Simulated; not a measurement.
# LuHg (CsCl type): zero-pressure volume and bulk modulus with PBEsol + D3(BJ)

What volume and stiffness does PBEsol + D3(BJ) give for LuHg (CsCl type)?

Computed with an electronic-structure code (DFT PBEsol + D3(BJ), scalar-relativistic, plane waves, PAW, unless a step's input says otherwise).

## Step 1: Starting point

It takes space group Pm-3m (No. 221, cubic). Conventional cell: a = 3.607 Å, b = 3.607 Å, c = 3.607 Å, α = 90.00°, β = 90.00°, γ = 90.00°. Lu (site symmetry m-3m) has 8 Hg at 3.12 Å as nearest neighbours. Hg (site symmetry m-3m) is surrounded by 8 Lu at 3.12 Å.

As a file:

```cif
data_structure
_symmetry_space_group_name_H-M 'Pm-3m'
_symmetry_Int_Tables_number 221
_cell_length_a 3.6070
_cell_length_b 3.6070
_cell_length_c 3.6070
_cell_angle_alpha 90.000
_cell_angle_beta 90.000
_cell_angle_gamma 90.000
_cell_volume 46.93
loop_
_atom_site_label
_atom_site_type_symbol
_atom_site_symmetry_multiplicity
_atom_site_Wyckoff_symbol
_atom_site_fract_x
_atom_site_fract_y
_atom_site_fract_z
_atom_site_occupancy
Lu1 Lu 1 a 0.00000 0.00000 0.00000 1
Hg1 Hg 1 b 0.50000 0.50000 0.50000 1
```

At PBE, an earlier run found 2.94 GPa for this cell of 23.464 Å³/atom (8×8×8 mesh), a metal on this mesh.

## Step 2: At the given cell

input.yaml reads:

```yaml
crystal:
  lattice:
    - [3.6069977059, 0.0, 0.0]
    - [0.0, 3.6069977059, 0.0]
    - [0.0, 0.0, 3.6069977059]
  atoms:
    - { symbol: Lu, position: [0.0, 0.0, 0.0] }
    - { symbol: Hg, position: [0.5, 0.5, 0.5] }
basis:
  ecutwfc: 420
  ecutrho_ratio: 4
kpoints:
  mp_grid: { grid: [8, 8, 8] }
hamiltonian:
  xc: pbesol
  dispersion: d3bj
scf:
  occupations: { method: gaussian, width: 0.05 }
output:
  forces: true
  stress: true
  eigenvalues: true
```

Started as:

```sh
dft run input.yaml --threads 4 --pin off --max-ram 6144MiB --backend cpu --events-out ev --progress --plain --runs-dir out
```

After this run come: A step to a new volume; A step to a new volume; Volume × 0.98 of the new zero; Volume × 1.02 of the new zero; Volume × 0.96 of the new zero; Volume × 1.04 of the new zero.

**Question.** What will these runs give? Wanted: V0; B0; gap on the mesh; dispersion energy.

The runs gave:

| quantity | value |
| --- | --- |
| V0 | 22.193 Å³/atom |
| B0 | 92 GPa |
| gap on the mesh | none (metal) |
| dispersion energy | -487 meV/atom |
| time in all | 5.8 s |

What this shows: PBEsol + D3(BJ) puts the minimum at 22.19 Å³/atom, -5.4 % from the cell given, which stood at 2.9 GPa under PBE, with a bulk modulus of 92 GPa. The PAW datasets were made for PBE. Spin–orbit coupling is left out, though the cell holds Hg; in elements this heavy it can shift levels and gaps by tenths of an eV.

Cost: 8 of the runs behind this (inputs of 2 atoms) needed 0.72 to 1.3 s of wall time each (median 0.73 s), on 4 threads of Arm Neoverse V2. Among them: PBE single point, 1.3 s. The hosts were shared, and the program was a development build.
